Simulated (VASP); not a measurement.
CsCl (zincblende), PBE single-point calculation: VASP's output and the unnamed code's

POSCAR

```
Cs Cl
 1.0000000000000000
     0.0000000000000000    3.9056403016491967    3.9056403016491967
     3.9056403016491967    0.0000000000000000    3.9056403016491967
     3.9056403016491967    3.9056403016491967    0.0000000000000000
 Cs  Cl
   1   1
Cartesian
  0.0000000000000000 -0.0000000000000000  0.0000000000000000
  1.9528201508245984  1.9528201508245984  1.9528201508245984
```

VASP ran with the recommended PBE PAW datasets (16 valence electrons in the cell).

From OUTCAR

```
k-points           NKPTS =     16   k-points in BZ     NKDIM =     16   number of bands    NBANDS=     15

   NELECT =      16.0000    total number of electrons

   dimension x,y,z NGX =    42 NGY =   42 NGZ =   42
   dimension x,y,z NGXF=    84 NGYF=   84 NGZF=   84

  energy-cutoff  :      520.00
  volume of cell :      119.15
      direct lattice vectors                 reciprocal lattice vectors
     0.000000000  3.905640302  3.905640302    -0.128019982  0.128019982  0.128019982
     3.905640302  0.000000000  3.905640302     0.128019982 -0.128019982  0.128019982
     3.905640302  3.905640302  0.000000000     0.128019982  0.128019982 -0.128019982

 k-points in reciprocal lattice and weights: KPOINTS created by Atomic Simulation Env
   0.00000000  0.00000000  0.00000000       0.005
   0.16666667  0.00000000  0.00000000       0.037
   0.33333333  0.00000000  0.00000000       0.037
   0.50000000  0.00000000  0.00000000       0.019
   0.16666667  0.16666667  0.00000000       0.028
   0.33333333  0.16666667  0.00000000       0.111
   0.50000000  0.16666667  0.00000000       0.111
  -0.33333333  0.16666667  0.00000000       0.111
   ...

 E-fermi :  -2.2033

 k-point     1 :       0.0000    0.0000    0.0000
  band No.  band energies     occupation
      1     -21.8880      2.00000
      2     -14.5135      2.00000
      3      -8.6957      2.00000
      4      -8.6957      2.00000
      5      -8.6957      2.00000
      6      -2.9494      2.00000
      7      -2.9494      2.00000
      8      -2.9494      2.00000
      9       1.6078      0.00000
     10       4.9959      0.00000
     11       4.9959      0.00000
     12       5.6870      0.00000
     13       5.6870      0.00000
     14       5.6870      0.00000
     15       8.0406      0.00000

 k-point     2 :       0.1667    0.0000    0.0000
  band No.  band energies     occupation
      1     -21.8854      2.00000
      2     -14.5258      2.00000
      3      -8.7045      2.00000
      4      -8.7045      2.00000
      5      -8.7011      2.00000
      6      -2.9563      2.00000
      7      -2.9246      2.00000
      8      -2.9246      2.00000
      9       1.9648      0.00000
     10       4.7718      0.00000
     11       4.7718      0.00000
     12       5.3865      0.00000
     13       6.0083      0.00000
     14       6.0083      0.00000
     15       7.1185      0.00000

 k-point     3 :       0.3333    0.0000    0.0000
  band No.  band energies     occupation
      1     -21.8800      2.00000
      2     -14.5502      2.00000
      3      -8.7220      2.00000
      4      -8.7220      2.00000
      5      -8.7141      2.00000
      6      -2.9399      2.00000
      7      -2.8762      2.00000
      8      -2.8762      2.00000
      9       2.7634      0.00000
     10       4.6737      0.00000
     11       4.6737      0.00000
     12       4.6905      0.00000
     13       6.1126      0.00000
     14       6.1126      0.00000
     15       6.4798      0.00000

 k-point     4 :       0.5000    0.0000    0.0000
  band No.  band energies     occupation
      1     -21.8773      2.00000
      2     -14.5622      2.00000
      3      -8.7306      2.00000
      4      -8.7306      2.00000
      5      -8.7216      2.00000
      6      -2.9179      2.00000
      7      -2.8527      2.00000
      8      -2.8527      2.00000
      9       3.3480      0.00000
     10       4.0689      0.00000
     11       4.7257      0.00000
     12       4.7257      0.00000
     13       5.9822      0.00000
     14       5.9822      0.00000
     15       6.8593      0.00000

 k-point     5 :       0.1667    0.1667    0.0000
  band No.  band energies     occupation
      1     -21.8845      2.00000
      2     -14.5299      2.00000
      3      -8.7174      2.00000
      4      -8.7174      2.00000
      5      -8.6826      2.00000
      6      -3.0017      2.00000
      7      -2.8944      2.00000
      8      -2.8944      2.00000
      9       2.0895      0.00000
     10       4.2530      0.00000
     11       5.1979      0.00000
     12       5.7449      0.00000
     13       5.8571      0.00000
     14       5.8571      0.00000
     15       7.5842      0.00000

 k-point     6 :       0.3333    0.1667    0.0000
  band No.  band energies     occupation
      1     -21.8800      2.00000
      2     -14.5501      2.00000
      3      -8.7507      2.00000
      4      -8.7369      2.00000
      5      -8.6688      2.00000
      6      -3.0097      2.00000
      7      -2.8452      2.00000
      8      -2.8419      2.00000
      9       2.7386      0.00000
     10       3.9549      0.00000
     11       5.1646      0.00000
     12       5.1809      0.00000
     13       6.0662      0.00000
     14       6.1673      0.00000
     15       6.8532      0.00000

 ...

  Total        0.0327398      0.0327398      0.0327398     -0.0000000     -0.0000000     -0.0000000
  in kB        0.4402302      0.4402302      0.4402302     -0.0000000     -0.0000000     -0.0000000
  external PRESSURE =       0.4402302 kB  Pullay stress =       0.0000000 kB

 POSITION                                       TOTAL-FORCE (eV/Angst)
 -----------------------------------------------------------------------------------
      0.00000      0.00000      0.00000        -0.000000     -0.000000      0.000000
      1.95282      1.95282      1.95282         0.000000      0.000000     -0.000000
 -----------------------------------------------------------------------------------
    total drift:                                0.000000      0.000000      0.000000

  FREE ENERGIE OF THE ION-ELECTRON SYSTEM (eV)
  ---------------------------------------------------
  free  energy   TOTEN  =        -6.4674355988 eV

  energy  without entropy=       -6.4674355988  energy(sigma->0) =       -6.46743560
```

Each program uses its own PAW datasets. VASP's cell holds 16 valence electrons and the unnamed code's 16. The unnamed code's stress includes a Pulay correction; VASP's doesn't.

**Question.** What does the unnamed code give for the same cell and level of theory?

**Answer.** gap between bands v and c 4.33 eV; least direct gap 4.56 eV; pressure 0.0 GPa.

The unnamed code printed

```
SCF 1 converged in 6 iterations: F = -6754.059639 eV  dr2 = 3.65e-11
  greatest PAW one-centre occupation: 0.925 electrons in one spin orbital (limit 2), on the Cs atom at site 0 (counted from 0), in its partial waves of l = 0
NSCF: frozen V_eff on 7 k-points
SCF converged after 6 iterations
Free energy (F): -6754.059639 eV
Harris-Foulkes:  -6754.059639 eV  (|F-HF|=4.27e-11)
Internal energy: -6754.059639 eV  (E = F + TS)
E sigma→0 (E₀):  -6754.059639 eV
Fermi energy:    1.440295 eV
--- Per-component energies (eV) ---
  E_band       = -111.024245
  E_kinetic    = 303.961333
  E_local      = -725.095700  (includes V_loc(G=0)·N_el)
  E_nonlocal   = 58.533483
  E_hartree    = 259.335342
  E_xc         = -282.285754
  E_vxc        = -249.508184  (∫ρ·V_xc dr)
  E_paw        = -5725.998720  (= ΣΔE_a)
  E_vpaw       = -17.585881  (= ΣTr[D̂ρ^β])
  E_aug_tail   = 0.000088  (compensation charges beyond the density's cutoff)
  E_ewald      = -642.509712
  E_smearing   = -0.000000  (= −TS)
  E_closure    = 0.000000  (closes the sum)
  Σ components = -6754.059639   (vs F -6754.059639, Δ=0.00e0)
--- Forces (eV/Å), atoms counted from 1 ---
  atom   1  Cs     0.00000000    -0.00000000     0.00000000
  atom   2  Cl    -0.00000000     0.00000000     0.00000000
  max |Σ_I F_I| component: 6.48e-17 eV/Å
--- Stress (GPa, compression-positive) ---
        0.035372      -0.000000      -0.000000
        0.000000       0.035372       0.000000
       -0.000000       0.000000       0.035372
  P = ⅓ Tr σ = 0.0354 GPa (0.354 kbar)
--- Band table (eV; the first three rows and the last of 16) ---
  k-point 0: bands = ["-19.9120", "-12.5537", "-6.7236", "-6.7236", "-6.7236", "-0.9882", "-0.9882", "-0.9882", "3.5701", "6.9548", "6.9548", "7.6324"]
  k-point 1: bands = ["-19.9093", "-12.5659", "-6.7325", "-6.7325", "-6.7291", "-0.9952", "-0.9635", "-0.9635", "3.9264", "6.7272", "6.7272", "7.3351"]
  k-point 2: bands = ["-19.9039", "-12.5900", "-6.7500", "-6.7500", "-6.7423", "-0.9794", "-0.9151", "-0.9151", "4.7232", "6.6285", "6.6285", "6.6438"]
  k-point 15: bands = ["-19.8976", "-12.6176", "-6.8366", "-6.8109", "-6.6465", "-1.0695", "-0.8264", "-0.7615", "5.2324", "5.5421", "7.3906", "7.6818"]
```

Timing: the PBE single point behind this (2 atoms in its input) took 39 s of wall time on one MPI rank of Intel Xeon Platinum 8488C. Command: `mpirun -np 1 vasp_std`. The host was shared with other jobs.
